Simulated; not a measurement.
All numbers below come from an electronic-structure code, DFT PBE, scalar-relativistic, plane waves, PAW. Settings: cutoff 420 eV, Γ-centred meshes spaced at most about 0.3 Å⁻¹, and about 0.25 Å⁻¹ or finer for metals (2π included), Gaussian smearing. No spin polarisation.

All energies are static (0 K, no zero-point motion).

Two relaxed structures of Ru₂F:

1.

```cif
data_structure
_symmetry_space_group_name_H-M 'P6/mmm'
_symmetry_Int_Tables_number 191
_cell_length_a 4.2290
_cell_length_b 4.2290
_cell_length_c 2.5776
_cell_angle_alpha 90.000
_cell_angle_beta 90.000
_cell_angle_gamma 120.000
_cell_volume 39.92
loop_
_atom_site_label
_atom_site_type_symbol
_atom_site_symmetry_multiplicity
_atom_site_Wyckoff_symbol
_atom_site_fract_x
_atom_site_fract_y
_atom_site_fract_z
_atom_site_occupancy
Ru1 Ru 2 d 0.33333 0.66667 0.50000 1
F1 F 1 a 0.00000 0.00000 0.00000 1
```

2.

```cif
data_structure
_symmetry_space_group_name_H-M 'C2/m'
_symmetry_Int_Tables_number 12
_cell_length_a 6.7962
_cell_length_b 2.6675
_cell_length_c 4.4636
_cell_angle_alpha 90.000
_cell_angle_beta 103.002
_cell_angle_gamma 90.000
_cell_volume 78.85
loop_
_atom_site_label
_atom_site_type_symbol
_atom_site_symmetry_multiplicity
_atom_site_Wyckoff_symbol
_atom_site_fract_x
_atom_site_fract_y
_atom_site_fract_z
_atom_site_occupancy
Ru1 Ru 4 i 0.83973 0.50000 0.33786 1
F1 F 2 a 0.00000 0.00000 0.00000 1
```

Task: Which would you expect to be lower, and how large is the difference?

Result: Cell 2 is lower, by 0.46 eV/atom. Cell 1 has space group P6/mmm (No. 191), 13.3 Å³/atom and no gap on its mesh; cell 2 has space group C2/m (No. 12), 13.1 Å³/atom and no gap. Counting F atoms around Ru (those within 1.25 times the shortest such distance or 1.15 times the sum of covalent radii; the shortest distance is added where it is long for a bond), cell 1 has Ru 6 from 2.8 Å and cell 2 has Ru 3 from 2.4 Å. In cell 1, around Ru lie 5 Ru at 2.44–2.58 Å and 6 F at 2.76 Å; F has 2 F at 2.58 Å and 12 Ru at 2.76 Å. In cell 2, Ru has 1 Ru at 2.33 Å, 3 F at 2.45–2.46 Å, 2 Ru at 2.48 Å and 2 Ru at 2.67 Å; F has 6 Ru at 2.45–2.46 Å and 2 F at 2.67 Å. Origin: cell 1, invented; cell 2, invented, then shaken at random and relaxed again. Shaken at random and relaxed again, cell 1 falls into a cell with space group P2_1/m (No. 11), 0.48 eV/atom lower and the lowest form computed, so it is a saddle point or a shallow minimum.

In P6/mmm, C2/m an odd number of electrons in the primitive cell allows no gap without spin; a larger cell or a magnetic state could open one. A magnetic state wasn't ruled out in cells without spin, among them C2/m. Cells without such a test can be saddle points. Some candidate types were left out of the draw beforehand, so a known form may be missing.
